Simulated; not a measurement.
Computed with an electronic-structure code, DFT PBE, scalar-relativistic, plane waves, PAW. Settings: cutoff 420 eV, Γ-centred meshes spaced at most about 0.3 Å⁻¹, and about 0.25 Å⁻¹ or finer for metals (2π included), Gaussian smearing. No spin polarisation.

Temperature and zero-point effects are left out.

Two relaxed structures of Mg3ZrN2:

A.

Space group P-3m1 (No. 164). a = 3.213 Å, b = 3.213 Å, c = 10.314 Å, α = 90.00°, β = 90.00°, γ = 120.00°
```csv
atom,site,symmetry,x,y,z
Mg,2d,3m.,0.6667,0.3333,0.2447
Mg,1b,-3m.,0.0000,0.0000,0.5000
Zr,1a,-3m.,0.0000,0.0000,0.0000
N,2d,3m.,0.3333,0.6667,0.1251
```

B.

Space group P-6m2 (No. 187). a = 3.183 Å, b = 3.183 Å, c = 10.496 Å, α = 90.00°, β = 90.00°, γ = 120.00°
```json
{"atom": "Mg", "site": "2h", "symmetry": "3m.", "x": "0.3333", "y": "0.6667", "z": "0.7597"}
{"atom": "Mg", "site": "1b", "symmetry": "-6m2", "x": "0.0000", "y": "0.0000", "z": "0.5000"}
{"atom": "Zr", "site": "1a", "symmetry": "-6m2", "x": "0.0000", "y": "0.0000", "z": "0.0000"}
{"atom": "N", "site": "2i", "symmetry": "3m.", "x": "0.6667", "y": "0.3333", "z": "0.8689"}
```

Problem. Which would you expect to be lower, and how large is the difference?

Solution. A is lower, by 70 meV/atom. A has space group P-3m1 (No. 164), 15.4 Å³/atom and no gap on its mesh; B has space group P-6m2 (No. 187), 15.3 Å³/atom and no gap. Counting N atoms around Mg and Zr (those within 1.25 times the shortest such distance or 1.15 times the sum of covalent radii, 1.27 where that leaves under three; a plus sign parts nearer from farther groups; the shortest distance is added where it exceeds 1.18 times the sum of covalent radii; a slash parts the counts of unlike sites), A and B both have Mg 3/6+6 from 4.3 Å, Zr 6. Both come from invented guesses.

Cells relaxed within their symmetry can be saddle points.
